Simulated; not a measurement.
## What a trial cell of Y3Ti relaxes into

The calculation used DFT PBE, scalar-relativistic, plane waves, PAW. Cutoff 420 eV, Γ-centred k mesh, Gaussian smearing, no spin polarisation in the final step.

The start puts Y3Ti on the A15 structure type (Pm-3n, No. 223), with Ti in place of Si, Y in place of Cr, at a guessed volume.

```
Y Ti
1.0
     5.81108    0.00000    0.00000
     0.00000    5.81108    0.00000
     0.00000    0.00000    5.81108
Y Ti
6 2
Direct
  0.00000 0.50000 0.25000
  0.00000 0.50000 0.75000
  0.25000 0.00000 0.50000
  0.75000 0.00000 0.50000
  0.50000 0.75000 0.00000
  0.50000 0.25000 0.00000
  0.00000 0.00000 0.00000
  0.50000 0.50000 0.50000
```

Cell and atoms relax at zero pressure; the relaxation can't lower the symmetry of the start. After a coarse first stage the cell is made exact in the group found at 0.06 Å.

Formation energies are uncorrected and refer to the elements' standard structures at the same level.

(1) Which crystal results?

(2) What are its volume, energy, density and gap?

## Answers

(1) It keeps Pm-3n (No. 223). The result has the A15 structure. Conventional cell: a = 6.157 Å. Y has 2 Y at 3.08 Å, 4 Ti at 3.44 Å and 8 Y at 3.77 Å; around Ti lie 12 Y at 3.44 Å.

```xyz
8
Lattice="6.1574 0.0000 0.0000 0.0000 6.1574 0.0000 0.0000 0.0000 6.1574" Properties=species:S:1:pos:R:3 pbc="T T T"
Y     0.0000    3.0787    1.5394
Y     0.0000    3.0787    4.6181
Y     1.5394    0.0000    3.0787
Y     4.6181    0.0000    3.0787
Y     3.0787    4.6181    0.0000
Y     3.0787    1.5394    0.0000
Ti    0.0000    0.0000    0.0000
Ti    3.0787    3.0787    3.0787
```

(2) The volume per atom is 29.18 Å³ and the density is 4.48 g/cm³. The energy over the elements is 0.44 eV/atom. The gap on the 6×6×6 mesh is 0 eV (a metal).

The final run used a 6×6×6 mesh on its 8-atom cell and 0.10 eV smearing. For metals, differences of a few meV/atom aren't resolved. Symmetry constrained the relaxation, so the result can be a saddle point.

Cost: 3 runs of about 2.8 core-minutes in all, on Arm Neoverse N1 (shared hosts).